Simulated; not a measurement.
## NaNbS$_{2}$ in the program, relaxation

Run with:

```bash
dft run input.yaml --threads 2 --pin off --max-ram 3584MiB --backend cpu --events-out ev --progress --plain --runs-dir out
```

The input file (plane waves):

```yaml
crystal:
  lattice:
    - [1.58037, 2.737276, 0.0]
    - [-1.58037, 2.737276, 0.0]
    - [0.0, 0.0, 15.326514]
  atoms:
    - { symbol: S, position: [0.3333, 0.3334, 0.153] }
    - { symbol: S, position: [0.6666, 0.6667, 0.653] }
    - { symbol: S, position: [0.3333, 0.3334, 0.347] }
    - { symbol: S, position: [0.6667, 0.6667, 0.847] }
    - { symbol: Na, position: [0.0, 0.0, 0.0] }
    - { symbol: Na, position: [0.0, 0.0, 0.5] }
    - { symbol: Nb, position: [0.0, 0.0, 0.25] }
    - { symbol: Nb, position: [0.0, 0.0, 0.75] }
  symmetry: { tolerance: 0.0003 }
kpoints:
  mp_grid: { grid: [9, 9, 2], shift: [0, 0, 0] }
magnetization:
  spin_polarized: false
scf:
  occupations: { method: fermi_dirac, width: 0.0485 }
  lower_state_search: "off"
hamiltonian:
  pseudopotentials: { kind: paw }
  xc: pbe
basis:
  ecutwfc: 420
  fft_grid_basis: typed
relax:
  max_steps: 60
output:
  forces: true
  stress: true
  eigenvalues: true
  bader: true
  populations: true
  elf: true
  write_potential: true
  volumetric_format: npy
  dos:
    e_range: [-12, 8]
    de: 0.05
    projected: { site_lists: { Na: [Na], Nb: [Nb], S: [S] } }
checkpoint:
  read: saved_state
```

Origin of the cell: a known structure type with other elements, at an estimated volume, so it need not be a known compound.

The saved state is a converged single point of the same cell.

Steps:

```
step  ΔF (meV/atom)  max force component (eV/Å)  SCF iterations  step was
   1            0.0                       3.181               6  accepted
   2         -128.8                       0.161               6  accepted
   3         -129.2                       0.006               6  accepted
   4         -129.2                       0.006               6  accepted
```

Step 1, with forces in eV/Å:

```xyz
8
Lattice="1.580 2.737 0.000 -1.580 2.737 0.000 0.000 0.000 15.327" Properties=species:S:1:pos:R:3:forces:R:3 pbc="T T T" step=1
S     0.000    1.825    2.345    0.000    0.000   -3.181
S     0.000    3.650   10.008    0.000    0.000   -3.181
S     0.000    1.825    5.318    0.000    0.000    3.181
S     0.000    3.650   12.982    0.000    0.000    3.181
Na    0.000    0.000    0.000    0.000    0.000    0.000
Na    0.000    0.000    7.663    0.000    0.000    0.000
Nb    0.000    0.000    3.832    0.000    0.000    0.000
Nb    0.000    0.000   11.495    0.000    0.000    0.000
```

Step 2, with forces in eV/Å:

```xyz
8
Lattice="1.580 2.737 0.000 -1.580 2.737 0.000 0.000 0.000 15.327" Properties=species:S:1:pos:R:3:forces:R:3 pbc="T T T" step=2
S     0.000    1.825    2.164    0.000    0.000    0.161
S     0.000    3.650    9.827    0.000    0.000    0.161
S     0.000    1.825    5.500    0.000    0.000   -0.161
S     0.000    3.650   13.163    0.000    0.000   -0.161
Na    0.000    0.000    0.000    0.000    0.000    0.000
Na    0.000    0.000    7.663    0.000    0.000    0.000
Nb    0.000    0.000    3.832    0.000    0.000    0.000
Nb    0.000    0.000   11.495    0.000    0.000    0.000
```

Step 4, with forces in eV/Å:

```xyz
8
Lattice="1.580 2.737 0.000 -1.580 2.737 0.000 0.000 0.000 15.327" Properties=species:S:1:pos:R:3:forces:R:3 pbc="T T T" step=4
S     0.000    1.825    2.174    0.000    0.000   -0.006
S     0.000    3.650    9.838    0.000    0.000   -0.006
S     0.000    1.825    5.489    0.000    0.000    0.006
S     0.000    3.650   13.152    0.000    0.000    0.006
Na    0.000    0.000    0.000    0.000    0.000    0.000
Na    0.000    0.000    7.663    0.000    0.000    0.000
Nb    0.000    0.000    3.832    0.000    0.000    0.000
Nb    0.000    0.000   11.495    0.000    0.000    0.000
```

| Property | Result |
| --- | --- |
| Free energy lowered by | 129.2 meV/atom |
| Final pressure | 9.85 GPa |
| Relaxation steps listed | 4 |

Caveats: the SCF threshold is looser than advised for a stress; the relaxation held the start's symmetry, so the end may be a saddle point.

Time: 40 s on 2 threads of Arm Neoverse V1, on a shared host, peak memory 0.47 GiB, from a saved density.
